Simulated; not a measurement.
**Polymorphs of ScB4**

These are results of DFT PBE, scalar-relativistic, plane waves, PAW, not measurements. Settings: cutoff 420 eV, Γ-centred meshes spaced at most about 0.3 Å⁻¹, and about 0.25 Å⁻¹ or finer for metals (2π included), Gaussian smearing. No spin polarisation.

Formation energies are uncorrected and refer to the elements' standard structures at the same level.

These are static total energies at zero pressure. Only the structures computed here compete, so a lower one can exist.

Invented guesses were relaxed alike, and ends that match in structure were merged. ΔE counts from the first row. Coordination counts B atoms around Sc (those within 1.25 times the shortest such distance or 1.15 times the sum of covalent radii, 1.27 where that leaves under three; a plus sign parts nearer from farther groups). The ends were matched against large subsets of the Crystallography Open Database and the Materials Project, so a missing match doesn't prove that a structure is unreported.

```csv
#,reached from,type and space group,atoms,Å³/atom,coordination,ΔE (meV/atom),gap on mesh (eV),in databases
1,YbGa4 type (I4/mmm),I4/mmm (No. 139),5,7.9,Sc 16+2,0,0.00,no match
2,"5-connected net of one element, guests in its cages",P4/mmm (No. 123),5,10.0,Sc 16,86,0.00,no match
3,random cell,P4/mmm (No. 123),5,14.2,Sc 8,628,0.00,no match
4,random cell,P6/mmm (No. 191),10,13.5,Sc 6,1092,0.00,no match
5,SnI4 type (P-43m),P-43m (No. 215),5,12.0,Sc 4,1295,0.00,no match
```

The lowest: Space group I4/mmm (No. 139), tetragonal, a = 3.206 Å, c = 7.702 Å. Sc is surrounded by 16 B at 2.46–2.51 Å and 2 B at 2.89 Å; B on a site of symmetry 4mm is surrounded by 5 B at 1.87–1.92 Å and 4 Sc at 2.46 Å; around B on a site of symmetry -4m2 lie 4 B at 1.87 Å, 4 B at 2.27 Å and 4 Sc at 2.51 Å. Its energy over the elements is −0.21 eV/atom. A negative formation energy is needed for stability but isn't enough: competing phases decide. An observed structure of this formula, if there is one, may be missing.

```
Sc B
1.0
    -1.60298    1.60298    3.85079
     1.60298   -1.60298    3.85079
     1.60298    1.60298   -3.85079
Sc B
1 4
Direct
  0.00000 0.00000 0.00000
  0.62464 0.62464 0.00000
  0.75000 0.25000 0.50000
  0.25000 0.75000 0.50000
  0.37536 0.37536 0.00000
```

The second: Space group P4/mmm (No. 123), tetragonal, a = 4.020 Å, c = 3.085 Å. Sc has 16 B at 2.66 Å and 2 Sc at 3.08 Å; B has 3 B at 1.63–1.69 Å, 1 B at 2.39 Å and 4 Sc at 2.66 Å. Counting B atoms around Sc, the first has Sc 16+2 and the second has Sc 16. The first holds B–B bonds in all directions (shortest 1.87 Å); the second holds B–B nets (shortest 1.63 Å). Cells relaxed within their symmetry can be saddle points.

```
Sc B
1.0
     4.02033    0.00000    0.00000
     0.00000    4.02033    0.00000
     0.00000    0.00000    3.08487
Sc B
1 4
Direct
  0.00000 0.00000 0.50000
  0.20227 0.50000 0.00000
  0.79773 0.50000 0.00000
  0.50000 0.20227 0.00000
  0.50000 0.79773 0.00000
```

Some candidate types were left out of the draw beforehand, so a known form may be missing.
